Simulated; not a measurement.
The system is MoP.

```
Mo P
1.0
     0.00000    2.65266    2.65266
     2.65266    0.00000    2.65266
     2.65266    2.65266    0.00000
Mo P
1 1
Direct
  0.50000 0.50000 0.50000
  0.00000 0.00000 0.00000
```

The cell was built by a generator and needn't be a form met in nature.

```yaml
Program: an electronic-structure code
Task: relaxation of cell and atoms
Functional: HSE06
Potentials_or_basis: built-in PAW
Cutoff: "420 eV (not typed: the program's choice for these potentials)"
k_mesh: 5 × 5 × 5
Occupations: fermi-dirac, width 0.05 eV
Spin: no spin polarisation
```

At the start: volume 18.67 Å³/atom.

Problem. Where does the relaxation end?

Solution. It ends after 6 steps and the volume is 14.76 Å³/atom (-20.9 %); space group Fm-3m (No. 225, to 0.05 Å).

The path:
| step | energy change (eV) | largest force (eV/Å) | volume (Å³) |
| --- | --- | --- | --- |
| 1 | 0.0000 | 0.0000 | 37.33 |
| 2 | -0.7595 | 0.0000 | 32.13 |
| 3 | -0.8478 | 0.0000 | 28.19 |
| 4 | -0.8900 | 0.0000 | 29.65 |
| 5 | -0.8904 | 0.0000 | 29.52 |
| 6 | -0.8893 | 0.0000 | 29.52 |

Final structure:
```
CELL_PARAMETERS angstrom
0.00000 2.45302 2.45302
2.45302 0.00000 2.45302
2.45302 2.45302 0.00000
ATOMIC_POSITIONS crystal
Mo 0.50000 0.50000 0.50000
P 0.00000 0.00000 0.00000
```

Caveat: the k mesh is coarse (spacing up to 0.41 Å⁻¹), so the values aren't converged, least of all with exact exchange; the volume moved by over 15 %; the plane-wave basis is chosen anew once the cell has moved, so the energies of steps on either side of that aren't comparable; the PAW data sets come from PBE, with cores solved anew for the run's functional, which leaves a small shift of forces and pressure.

A run of the HSE06 cell relaxation behind this (2 atoms in its input) took 49 s of wall time on 2 threads of Arm Neoverse V1, with a peak memory of 0.77 GiB. Command: `dft run input.yaml --threads 2 --pin off --max-ram 5632MiB --backend cpu --events-out ev --progress --plain --runs-dir out`. The host was shared with other jobs. The program was a development build.
